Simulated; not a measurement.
input.yaml

```yaml
crystal:
  lattice:
    - [2.5000439094, 0.0, 0.0]
    - [-1.2500219547, 2.1651015361, 0.0]
    - [0.0, 0.0, 4.0421342149]
  atoms:
    - { symbol: Mn, position: [0.3333333333, 0.6666666667, 0.25] }
    - { symbol: Mn, position: [0.6666666667, 0.3333333333, 0.75] }
hamiltonian:
  xc: rpbe
  pseudopotentials:
    kind: paw
    paw:
      Mn: "pseudopotentials/Mn.paw"
basis:
  ecutwfc: 420
  fft_grid_basis: typed
kpoints:
  mp_grid: { grid: [24, 24, 13], shift: [0, 0, 0] }
magnetization:
  spin_polarized: false
scf:
  occupations: { method: fermi_dirac, width: 0.1 }
output:
  stress: true
```

Output

```
Engine: dft, aarch64-unknown-linux-gnu
Pseudopotentials: kind: paw
Pseudopotential: Mn, paw, valence charge 15, recommended cutoff 420 eV (normal) 
Functional definition: RPBE
  parameter kappa = 0.804
  parameter beta = 0.06672455060314922
  exchange = rpbe_x(kappa = kappa, mu = beta*pi^2/3)
  correlation = pbe_c(beta = beta)
Crystal: 2 atoms, lattice volume = 21.879 Å³
Basis set: ecut = 420 eV, 403 PW (Γ)
Bands: 19, of which v1, the nominal top of the filled ones, is band 15 counted from 1 (14 counted from 0)
Symmetry: 24 space group operations
Space group: P63/mmc (ITA 194), of the structure as read, at distance tolerance 2.8e-5 Å
k-points: 427 of 7488
Non-local potential: Mn, projectors of the file, l = 0: 3, l = 1: 2, l = 2: 3, l = 3: 1
PAW form: soft (Blöchl's): semilocal exchange-correlation on the pseudo side does not see the compensation charge
PAW frozen core: Mn, regenerated for the run's functional, and the local potential with it (the file was generated under x = pbe(κ = 0.804, μ = 0.2195149727645171), c = pbe(β = 0.06672455060314922))
PAW one-centre angular grid: Mn, 590 points (default); XC on 64 Gauss nodes
Initial density: superposition of atomic densities (neutral atoms: chi_scale 0, normalization atom), corrected by the library's trained network
Initial wavefunctions: pseudopotential atomic-orbital guess
Functional: x = rpbe, c = pbe(β = 0.06672455060314922)
SCF iter   1: F=—  HF=-7806.799732 eV  |F-HF|=—  |Δ(HF+E_count)|=         —  Δρ=7.32e-3  dr2=6.65e-3  ethr=1.77e-3  ⟨swp⟩=3.9  Hψ=28914  notcnv=0
SCF iter   2: F=—  HF=-7806.799215 eV  |F-HF|=—  |Δ(HF+E_count)|=   5.16e-4  Δρ=3.03e-3  dr2=1.05e-3  ethr=2.22e-5  ⟨swp⟩=2.3  Hψ=17644  notcnv=0
SCF iter   3: F=—  HF=-7806.799388 eV  |F-HF|=—  |Δ(HF+E_count)|=   1.72e-4  Δρ=6.07e-4  dr2=3.24e-5  ethr=3.50e-6  ⟨swp⟩=2.0  Hψ=10811  notcnv=0
SCF iter   4: F=—  HF=-7806.799403 eV  |F-HF|=—  |Δ(HF+E_count)|=   1.58e-5  Δρ=1.08e-4  dr2=1.37e-6  ethr=1.08e-7  ⟨swp⟩=2.0  Hψ=12242  notcnv=0
SCF iter   5: F=—  HF=-7806.799404 eV  |F-HF|=—  |Δ(HF+E_count)|=   3.60e-7  Δρ=4.59e-5  dr2=1.79e-7  ethr=4.57e-9  ⟨swp⟩=2.3  Hψ=11652  notcnv=0
SCF iter   6: F=-7806.799404 eV  HF=-7806.799404 eV  |F-HF|=4.67e-9  |Δ(HF+E_count)|=   5.33e-8  Δρ=1.06e-5  dr2=1.17e-8  ethr=3.33e-10  ⟨swp⟩=4.2  Hψ=29673  notcnv=0
SCF 1 converged in 6 iterations: F = -7806.799404 eV  dr2 = 1.17e-8
SCF converged after 6 iterations
Free energy (F): -7806.799404 eV
Harris-Foulkes:  -7806.799404 eV  (|F-HF|=4.67e-9)
Internal energy: -7806.702388 eV  (E = F + TS)
E sigma→0 (E₀):  -7806.750896 eV
Entropy (-TS):   -0.097016 eV (-48.508 meV/atom)
Fermi energy:    19.898920 eV
--- Per-component energies (eV) ---
  E_band       = -324.416734
  E_kinetic    = 615.802993
  E_local      = -3159.778000  (includes V_loc(G=0)·N_el)
  E_nonlocal   = 470.993838
  E_hartree    = 1314.736688
  E_xc         = -231.388465
  E_vxc        = -296.175505  (∫ρ·V_xc dr)
  E_paw        = -2601.817982  (= ΣΔE_a)
  E_vpaw       = -584.726654  (= ΣTr[D̂ρ^β])
  E_aug_tail   = -0.000017  (compensation charges beyond the density's cutoff)
  E_ewald      = -4215.152067
  E_core_change = -0.099375  (= ΣΔE_core)
  E_smearing   = -0.097016  (= −TS)
  E_closure    = 0.000000  (closes the sum)
  Σ components = -7806.799404   (vs F -7806.799404, Δ=0.00e0)
--- Stress (GPa, compression-positive) ---
        0.062113       0.000000       0.000000
        0.000000       0.062113      -0.000000
        0.000000      -0.000000       0.047393
  P = ⅓ Tr σ = 0.0572 GPa (0.572 kbar)
```

Cost: the RPBE equation of state behind this (2 atoms in its input) needed 5.5 s (wall time) on 2 threads (processor not recorded). The program was a development build.
